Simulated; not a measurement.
input.yaml

```yaml
crystal:
  lattice:
    - [2.7290915489, 0.0, 0.0]
    - [-1.3645457745, 2.3634626106, 0.0]
    - [0.0, 0.0, 4.4276445707]
  atoms:
    - { symbol: Ir, position: [0.3333333333, 0.6666666667, 0.25] }
    - { symbol: Ir, position: [0.6666666667, 0.3333333333, 0.75] }
hamiltonian:
  xc: r2scan
  pseudopotentials:
    kind: paw
    paw:
      Ir: "pseudopotentials/Ir.paw"
basis:
  ecutwfc: 500
  fft_grid_basis: typed
kpoints:
  mp_grid: { grid: [15, 15, 8], shift: [0, 0, 0] }
magnetization:
  spin_polarized: false
scf:
  occupations: { method: fermi_dirac, width: 0.1 }
  lower_state_search: "off"
output:
  stress: true
```

and its output:

```
Engine: dft, x86_64-unknown-linux-gnu
Pseudopotentials: kind: paw
Pseudopotential: Ir, paw, valence charge 17, recommended cutoff 500 eV (meta_gga) 
Functional definition: r2SCAN
  parameter k0 = 0.174
  parameter k1 = 0.065
  parameter a1 = 4.9479
  exchange = r2scan_x(k0 = k0, k1 = k1, a1 = a1)
  correlation = r2scan_c
Crystal: 2 atoms, lattice volume = 28.559 Å³
Basis set: ecut = 500 eV, 713 PW (Γ), exchange–correlation on 80×80×144 points (64 copies of the dense FFT grid, shifted against one another)
Bands: 21, of which v1, the nominal top of the filled ones, is band 17 counted from 1 (16 counted from 0)
Symmetry: 24 space group operations
Space group: P63/mmc (ITA 194), of the structure as read, at distance tolerance 3.1e-5 Å
k-points: 135 of 1800
Non-local potential: Ir, projectors of the file, l = 0: 3, l = 1: 2, l = 2: 2, l = 3: 1
PAW form: soft (Blöchl's): semilocal exchange-correlation on the pseudo side does not see the compensation charge
PAW frozen core: Ir, regenerated for the run's functional (the file was generated under x = pbe(κ = 0.804, μ = 0.2195149727645171), c = pbe(β = 0.06672455060314922))
PAW one-centre angular grid: Ir, 590 points (default); XC on 160 Gauss nodes
Initial density: superposition of atomic densities (neutral atoms: chi_scale 0, normalization atom), corrected by the library's trained network
Initial wavefunctions: pseudopotential atomic-orbital guess
Functional: x = r2scan, c = r2scan; τ floored in thin density (d = 2e-4 eV/Å³)
SCF iter   1: F=-23897.304616 eV  HF=-23897.248796 eV  |F-HF|=5.58e-2  |Δ(HF+E_count)|=         —  Δρ=1.10e-2  dr2=9.81e-3  dr2_τ=5.87e-2  ethr=1.77e-3  ⟨swp⟩=5.1  Hψ=11901  notcnv=0
SCF iter   2: F=-23897.307349 eV  HF=-23897.304127 eV  |F-HF|=3.22e-3  |Δ(HF+E_count)|=   5.53e-2  Δρ=6.67e-3  dr2=4.11e-3  dr2_τ=5.98e-4  ethr=2.88e-5  ⟨swp⟩=2.0  Hψ=6028  notcnv=0
SCF iter   3: F=-23897.308673 eV  HF=-23897.308827 eV  |F-HF|=1.53e-4  |Δ(HF+E_count)|=   4.70e-3  Δρ=1.44e-3  dr2=5.79e-4  dr2_τ=8.33e-5  ethr=1.21e-5  ⟨swp⟩=2.1  Hψ=4963  notcnv=0
SCF iter   4: F=-23897.308888 eV  HF=-23897.308792 eV  |F-HF|=9.58e-5  |Δ(HF+E_count)|=   3.46e-5  Δρ=4.08e-4  dr2=3.10e-5  dr2_τ=4.11e-6  ethr=1.70e-6  ⟨swp⟩=2.0  Hψ=4607  notcnv=0
SCF iter   5: F=-23897.308917 eV  HF=-23897.308900 eV  |F-HF|=1.65e-5  |Δ(HF+E_count)|=   1.08e-4  Δρ=2.43e-4  dr2=1.43e-5  dr2_τ=1.18e-6  ethr=9.13e-8  ⟨swp⟩=2.0  Hψ=4060  notcnv=0
SCF iter   6: F=-23897.308927 eV  HF=-23897.308926 eV  |F-HF|=2.71e-7  |Δ(HF+E_count)|=   2.60e-5  Δρ=3.05e-5  dr2=2.19e-7  dr2_τ=1.00e-8  ethr=4.22e-8  ⟨swp⟩=2.0  Hψ=4132  notcnv=0
SCF iter   7: F=-23897.308927 eV  HF=-23897.308927 eV  |F-HF|=1.22e-8  |Δ(HF+E_count)|=   4.13e-7  Δρ=8.07e-6  dr2=1.45e-8  dr2_τ=8.68e-10  ethr=2.94e-10  ⟨swp⟩=4.5  Hψ=10038  notcnv=0
SCF 1 converged in 7 iterations: F = -23897.308927 eV  dr2 = 1.45e-8
SCF converged after 7 iterations
Free energy (F): -23897.308927 eV
Harris-Foulkes:  -23897.308927 eV  (|F-HF|=1.22e-8)
Internal energy: -23897.234613 eV  (E = F + TS)
E sigma→0 (E₀):  -23897.271770 eV
Entropy (-TS):   -0.074314 eV (-37.157 meV/atom)
Fermi energy:    25.418956 eV
--- Per-component energies (eV) ---
  E_band       = -209.292460
  E_kinetic    = 1246.960857
  E_local      = -2155.139652  (includes V_loc(G=0)·N_el)
  E_nonlocal   = 147.946099
  E_hartree    = 827.927411
  E_xc         = -510.752934
  E_vxc        = -666.950052  (∫ρ·V_xc dr)
  E_paw        = -18499.440026  (= ΣΔE_a)
  E_vpaw       = -479.408948  (= ΣTr[D̂ρ^β])
  E_aug_tail   = -0.000024  (compensation charges beyond the density's cutoff)
  E_vtau       = 41.440360  (kinetic-family band-sum trace: ∫τ·v_τ [+ j·A + Jᵃ·Aᵃ] dr)
  E_ewald      = -4954.102556
  E_core_change = -0.633787  (= ΣΔE_core)
  E_smearing   = -0.074314  (= −TS)
  E_closure    = 0.000000  (closes the sum)
  Σ components = -23897.308927   (vs F -23897.308927, Δ=0.00e0)
--- Stress (GPa, compression-positive) ---
       -0.040235       0.000000       0.000000
        0.000000      -0.040235       0.000000
        0.000000       0.000000      -0.350622
  P = ⅓ Tr σ = -0.1437 GPa (-1.437 kbar)
```

Command:

```sh
dft run input.yaml --threads 1 --pin off --max-ram 3584MiB --backend cpu --events-out ev --progress --plain --runs-dir out
```

On 1 thread of Intel(R) Xeon(R) Platinum 8259CL CPU @ 2.50GHz (Skylake/Cascade Lake) (shared host) this took about 10 s of wall time and 9.8 s of CPU time.
